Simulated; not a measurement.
An input:

```yaml
crystal:
  lattice:
    - [0.0, 2.1305002387, 2.1305002387]
    - [2.1305002387, 0.0, 2.1305002387]
    - [2.1305002387, 2.1305002387, 0.0]
  atoms:
    - { symbol: As, position: [0.0, 0.0, 0.0] }
hamiltonian:
  xc: pbe
  pseudopotentials:
    kind: paw
    paw:
      As: "pseudopotentials/As.paw"
basis:
  ecutwfc: 420
  fft_grid_basis: typed
kpoints:
  mp_grid: { grid: [21, 21, 21], shift: [0, 0, 0] }
magnetization:
  spin_polarized: false
scf:
  occupations: { method: fermi_dirac, width: 0.1 }
```

and its output:

```
Engine: dft, x86_64-unknown-linux-gnu
Pseudopotentials: kind: paw
Pseudopotential: As, paw, valence charge 15, recommended cutoff 420 eV (normal) 
Functional definition: PBE
  parameter kappa = 0.804
  parameter beta = 0.06672455060314922
  exchange = pbe_x(kappa = kappa, mu = beta*pi^2/3)
  correlation = pbe_c(beta = beta)
Crystal: 1 atoms, lattice volume = 19.341 Å³
Basis set: ecut = 420 eV, 339 PW (Γ)
Bands: 12, of which v1, the nominal top of the filled ones, is band 8 counted from 1 (7 counted from 0)
Symmetry: 48 space group operations
Space group: Fm-3m (ITA 225), of the structure as read, at distance tolerance 2.7e-5 Å
k-points: 286 of 9261
Non-local potential: As, projectors of the file, l = 0: 2, l = 1: 2, l = 2: 3, l = 3: 1
PAW form: soft (Blöchl's): semilocal exchange-correlation on the pseudo side does not see the compensation charge
PAW one-centre angular grid: As, 590 points (default); XC on 64 Gauss nodes
Initial density: superposition of atomic densities (neutral atoms: chi_scale 0, normalization atom), corrected by the library's trained network
Initial wavefunctions: pseudopotential atomic-orbital guess
Functional: x = pbe(κ = 0.804, μ = 0.2195149727645171), c = pbe(β = 0.06672455060314922)
SCF iter   1: F=—  HF=-4855.598412 eV  |F-HF|=—  |Δ(HF+E_count)|=         —  Δρ=1.26e-3  dr2=1.19e-4  ethr=1.77e-3  ⟨swp⟩=5.0  Hψ=20341  notcnv=0
SCF iter   2: F=—  HF=-4855.598475 eV  |F-HF|=—  |Δ(HF+E_count)|=   6.37e-5  Δρ=6.89e-4  dr2=3.58e-5  ethr=7.90e-7  ⟨swp⟩=2.6  Hψ=7693  notcnv=0
SCF iter   3: F=—  HF=-4855.598549 eV  |F-HF|=—  |Δ(HF+E_count)|=   7.37e-5  Δρ=2.80e-4  dr2=6.09e-6  ethr=2.39e-7  ⟨swp⟩=2.9  Hψ=5475  notcnv=0
SCF iter   4: F=—  HF=-4855.598563 eV  |F-HF|=—  |Δ(HF+E_count)|=   1.35e-5  Δρ=4.16e-5  dr2=2.90e-7  ethr=4.06e-8  ⟨swp⟩=2.0  Hψ=4056  notcnv=0
iter 5 did not close the SCF: its close was put off for the readings that it lacked (scf_convergence_deferred on its scf_iter line)
SCF iter   5: F=-4855.598562 eV  HF=-4855.598562 eV  |F-HF|=4.36e-8  |Δ(HF+E_count)|=   9.65e-8  Δρ=2.16e-5  dr2=7.50e-8  ethr=1.93e-9  ⟨swp⟩=2.0  Hψ=4722  notcnv=0
SCF iter   6: F=-4855.598562 eV  HF=-4855.598562 eV  |F-HF|=3.32e-9  |Δ(HF+E_count)|=   1.87e-8  Δρ=5.18e-6  dr2=4.54e-9  ethr=5.00e-10  ⟨swp⟩=1.1  Hψ=10052  notcnv=0
SCF 1 converged in 6 iterations: F = -4855.598562 eV  dr2 = 4.54e-9
SCF converged after 6 iterations
Free energy (F): -4855.598562 eV
Harris-Foulkes:  -4855.598562 eV  (|F-HF|=3.32e-9)
Internal energy: -4855.580196 eV  (E = F + TS)
E sigma→0 (E₀):  -4855.589379 eV
Entropy (-TS):   -0.018366 eV (-18.366 meV/atom)
Fermi energy:    12.296085 eV
--- Per-component energies (eV) ---
  E_band       = -209.221276
  E_kinetic    = 101.691330
  E_local      = -1465.251289  (includes V_loc(G=0)·N_el)
  E_nonlocal   = -671.115315
  E_hartree    = 835.266856
  E_xc         = -79.151271
  E_vxc        = -79.087189  (∫ρ·V_xc dr)
  E_paw        = -1833.933710  (= ΣΔE_a)
  E_vpaw       = 234.004883  (= ΣTr[D̂ρ^β])
  E_aug_tail   = 0.000006  (compensation charges beyond the density's cutoff)
  E_ewald      = -1743.086803
  E_smearing   = -0.018366  (= −TS)
  E_closure    = 0.000000  (closes the sum)
  Σ components = -4855.598562   (vs F -4855.598562, Δ=0.00e0)
```

Cost: the run behind this took 6.6 s of wall time on one thread (processor not recorded). The program was a development build.
